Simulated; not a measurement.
An input:

```yaml
crystal:
  lattice:
    - [3.0837342635, 0.0, 0.0]
    - [0.0, 3.0837342635, 0.0]
    - [0.0, 0.0, 3.0837342635]
  atoms:
    - { symbol: Sn, position: [0.0, 0.0, 0.0] }
hamiltonian:
  xc: pbe
  pseudopotentials:
    kind: paw_fr
    paw:
      Sn: "pseudopotentials/Sn.paw"
basis:
  ecutwfc: 420
  fft_grid_basis: typed
kpoints:
  mp_grid: { grid: [10, 10, 10], shift: [0, 0, 0] }
magnetization:
  noncollinear: true
  spin_orbit: true
scf:
  occupations: { method: fermi_dirac, width: 0.1 }
```

and its output:

```
Engine: dft, x86_64-unknown-linux-gnu
Pseudopotentials: kind: paw_fr
Pseudopotential: Sn, paw_fr, valence charge 14, recommended cutoff 420 eV (normal) 
Functional definition: PBE
  parameter kappa = 0.804
  parameter beta = 0.06672455060314922
  exchange = pbe_x(kappa = kappa, mu = beta*pi^2/3)
  correlation = pbe_c(beta = beta)
non-collinear run that drives no moment, with spin-orbit: no starting moment large enough to seed its density (crystal.atoms[].spin), no starting occupations that ask for one, no magnetisation constraint and no magnetic field, so the semilocal B_xc is pinned to zero
Crystal: 1 atoms, lattice volume = 29.325 Å³
Basis set: ecut = 420 eV, 587 PW (Γ)
Bands: 22, of which v1, the nominal top of the filled ones, is band 14 counted from 1 (13 counted from 0)
Symmetry: 48 space group operations + 48 with time reversal
Magnetic group: BNS 221.93 (UNI 1595), of the structure as read, at distance tolerance 3.1e-5 Å
k-points: 56 of 1000
Projection manifold: j_resolved (fully-relativistic pseudo-atomic orbitals)
Non-local potential: Sn, projectors of the file, l = 0: 2, l = 1: 4, l = 2: 4, l = 3: 4
PAW form: soft (Blöchl's): semilocal exchange-correlation on the pseudo side does not see the compensation charge
PAW one-centre angular grid: Sn, 590 points (default); XC on 64 Gauss nodes
Initial density: superposition of atomic densities (chi_scale 0.1, normalization cell)
Initial wavefunctions: pseudopotential atomic-orbital guess
Functional: x = pbe(κ = 0.804, μ = 0.2195149727645171), c = pbe(β = 0.06672455060314922)
SCF iter   1: F=—  HF=-6026.321925 eV  |F-HF|=—  |Δ(HF+E_count)|=         —  Δρ=1.28e-2  dr2=3.49e-2  dr2_m=0.00e0 (ungated)  ethr=3.10e-3  |M|=0.00e0 ∫|m|=0.00e0 μB  |m|>n=0.0e0 m-floor=0.0e0 τ_xc=0.0e0  β_m=0.30  ⟨swp⟩=8.6  Hψ=3981  notcnv=0  defer=18
SCF iter   2: F=—  HF=-6026.320983 eV  |F-HF|=—  |Δ(HF+E_count)|=   9.42e-4  Δρ=1.02e-2  dr2=2.33e-2  dr2_m=0.00e0 (ungated)  ethr=2.49e-4  |M|=0.00e0 ∫|m|=0.00e0 μB  |m|>n=0.0e0 m-floor=0.0e0 τ_xc=0.0e0  β_m=0.65  ⟨swp⟩=1.0  Hψ=843  notcnv=0  defer=32
SCF iter   3: F=—  HF=-6026.325670 eV  |F-HF|=—  |Δ(HF+E_count)|=   4.69e-3  Δρ=4.03e-3  dr2=3.86e-3  dr2_m=0.00e0 (ungated)  ethr=1.66e-4  |M|=0.00e0 ∫|m|=0.00e0 μB  |m|>n=0.0e0 m-floor=0.0e0 τ_xc=0.0e0  β_m=0.59  ⟨swp⟩=2.0  Hψ=1100  notcnv=0  defer=32
SCF iter   4: F=—  HF=-6026.323405 eV  |F-HF|=—  |Δ(HF+E_count)|=   2.26e-3  Δρ=1.55e-3  dr2=4.87e-4  dr2_m=0.00e0 (ungated)  ethr=2.76e-5  |M|=0.00e0 ∫|m|=0.00e0 μB  |m|>n=0.0e0 m-floor=0.0e0 τ_xc=0.0e0  β_m=0.79  ⟨swp⟩=2.1  Hψ=878  notcnv=0  defer=32
SCF iter   5: F=—  HF=-6026.323328 eV  |F-HF|=—  |Δ(HF+E_count)|=   7.75e-5  Δρ=9.18e-5  dr2=2.39e-6  dr2_m=0.00e0 (ungated)  ethr=3.48e-6  |M|=0.00e0 ∫|m|=0.00e0 μB  |m|>n=0.0e0 m-floor=0.0e0 τ_xc=0.0e0  β_m=0.85  ⟨swp⟩=2.0  Hψ=942  notcnv=0  defer=32
SCF iter   6: F=—  HF=-6026.323329 eV  |F-HF|=—  |Δ(HF+E_count)|=   1.23e-6  Δρ=3.65e-5  dr2=3.42e-7  dr2_m=0.00e0 (ungated)  ethr=1.70e-8  |M|=0.00e0 ∫|m|=0.00e0 μB  |m|>n=0.0e0 m-floor=0.0e0 τ_xc=0.0e0  β_m=0.92  ⟨swp⟩=2.0  Hψ=676  notcnv=0  defer=34
SCF iter   7: F=-6026.323329 eV  HF=-6026.323329 eV  |F-HF|=1.04e-8  |Δ(HF+E_count)|=   1.54e-7  Δρ=6.27e-6  dr2=1.00e-8  dr2_m=0.00e0 (ungated)  ethr=7.14e-10  |M|=0.00e0 ∫|m|=0.00e0 μB  |m|>n=0.0e0 m-floor=0.0e0 τ_xc=0.0e0  ⟨swp⟩=2.7  Hψ=1294  notcnv=0
SCF 1 converged in 7 iterations: F = -6026.323329 eV  dr2 = 1.00e-8
SCF converged after 7 iterations
Magnetization: |M| = 0.0000 μB,  M = (+0.0000, +0.0000, +0.0000) μB
Absolute magnetization: 0.0000 μB (∫|m|)
  site 0: m = (+0.0000, +0.0000, +0.0000) μB, |m| = 0.0000 μB  (R = 1.27 Å)
Free energy (F): -6026.323329 eV
Harris-Foulkes:  -6026.323329 eV  (|F-HF|=1.04e-8)
Internal energy: -6026.310454 eV  (E = F + TS)
E sigma→0 (E₀):  -6026.316891 eV
Entropy (-TS):   -0.012875 eV (-12.875 meV/atom)
Fermi energy:    9.508421 eV
--- Per-component energies (eV) ---
  E_band       = -97.060201
  E_kinetic    = 186.310307
  E_local      = -921.893118  (includes V_loc(G=0)·N_el)
  E_nonlocal   = -32.184457
  E_hartree    = 560.853248
  E_xc         = -382.586460
  E_vxc        = -95.801857  (∫ρ·V_xc dr)
  E_paw        = -4138.418062  (= ΣΔE_a)
  E_vpaw       = -355.202333  (= ΣTr[D̂ρ^β])
  E_aug_tail   = -0.000000  (compensation charges beyond the density's cutoff)
  E_ewald      = -1298.391912
  E_smearing   = -0.012875  (= −TS)
  E_closure    = 0.000000  (closes the sum)
  Σ components = -6026.323329   (vs F -6026.323329, Δ=0.00e0)
```

The run behind this took 7.7 s of wall time on one thread (processor not recorded). The program was a development build.
